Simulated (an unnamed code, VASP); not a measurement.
GaP in VASP and in the unnamed code

The input POSCAR:

```
GaP
1.0
    3.8421141791      0.0000000000      0.0000000000
   -1.9210570896      3.3273684833      0.0000000000
    0.0000000000      0.0000000000      6.4744997084
Ga P
2 2
Direct
    0.3333333333      0.6666666667      0.0017396478
    0.6666666667      0.3333333333      0.5017396478
    0.3333333333      0.6666666667      0.3732603522
    0.6666666667      0.3333333333      0.8732603522
```

INCAR.step1

```
SYSTEM = GaP
  PREC = Accurate
  ENCUT = 520
  ISMEAR = 0
  SIGMA = 0.01
  LREAL = .FALSE.
  LASPH = .TRUE.
  NELM = 100
  NBANDS = 26
  GGA = PE
  ALGO = Normal
  EDIFF = 1E-4
  LWAVE = .TRUE.
  LCHARG = .FALSE.
```

File INCAR.step2:

```
SYSTEM = GaP
  PREC = Accurate
  ENCUT = 520
  EDIFF = 1E-6
  ISMEAR = 0
  SIGMA = 0.01
  LREAL = .FALSE.
  LASPH = .TRUE.
  NELM = 100
  ALGO = Normal
  ISIF = 2
  LWAVE = .FALSE.
  LCHARG = .FALSE.
  METAGGA = R2SCAN
  LMIXTAU = .TRUE.
  NBANDS = 26
  ISTART = 1
```

The input KPOINTS:

```
regular mesh
0
G
  12 12 4
  0 0 0
```

Input for the unnamed code:

```yaml
crystal:
  lattice:
    - [3.8421141791, 0.0, 0.0]
    - [-1.9210570896, 3.3273684833, 0.0]
    - [0.0, 0.0, 6.4744997084]
  atoms:
    - { symbol: Ga, position: [0.3333333333, 0.6666666667, 0.0017396478] }
    - { symbol: Ga, position: [0.6666666667, 0.3333333333, 0.5017396478] }
    - { symbol: P, position: [0.3333333333, 0.6666666667, 0.3732603522] }
    - { symbol: P, position: [0.6666666667, 0.3333333333, 0.8732603522] }
kpoints:
  mp_grid: { grid: [12, 12, 4] }
  band_path:
    path:
      - [0.0, 0.0, 0.0]
      - [0.5, 0.0, 0.0]
      - [0.3333333333, 0.3333333333, 0.0]
      - [0.0, 0.0, 0.5]
      - [0.5, 0.0, 0.5]
      - [0.3333333333, 0.3333333333, 0.5]
    npoints: 1
hamiltonian:
  xc: r2scan
scf:
  occupations: { method: fixed }
  n_extra_bands: 5
output:
  forces: true
  stress: true
  eigenvalues: true
```

Change from the starting cell: uniaxial_z strain +2.2%.

Alike in both runs: task single point; functional r2SCAN; k mesh 12 × 12 × 4; no spin polarisation.

|  | VASP | unnamed code |
| --- | --- | --- |
| version | VASP 6.6.1 | unnamed code |
| potentials or method | VASP PAW PBE potentials, release 64 (Ga_d, P) | plane waves, PAW |
| plane-wave cutoff (eV) | 520 | 500 |
| occupations | gaussian, width 0.01 eV | fixed |
| valence electrons in the cell | 36 | 36 |

|  | VASP | unnamed code | unnamed code less VASP |
| --- | --- | --- | --- |
| gap on the k mesh at the Fermi level (eV) | 1.81 | 1.81 | -0.003 |
| pressure (GPa) | -1.9 | -1.8 | +0.05 |
| largest component of the traceless stress (GPa) | 2.29 | 2.29 | -0.006 |
| rms of the force components (eV/Å) | 0.004 | 0.000 | -0.0035 |

Atom by atom the forces differ by 0.003 eV/Å (rms over components).

Caveats: the PAW data sets were made with another functional, which shifts forces and pressure a little (VASP). A k mesh can miss the band edges.
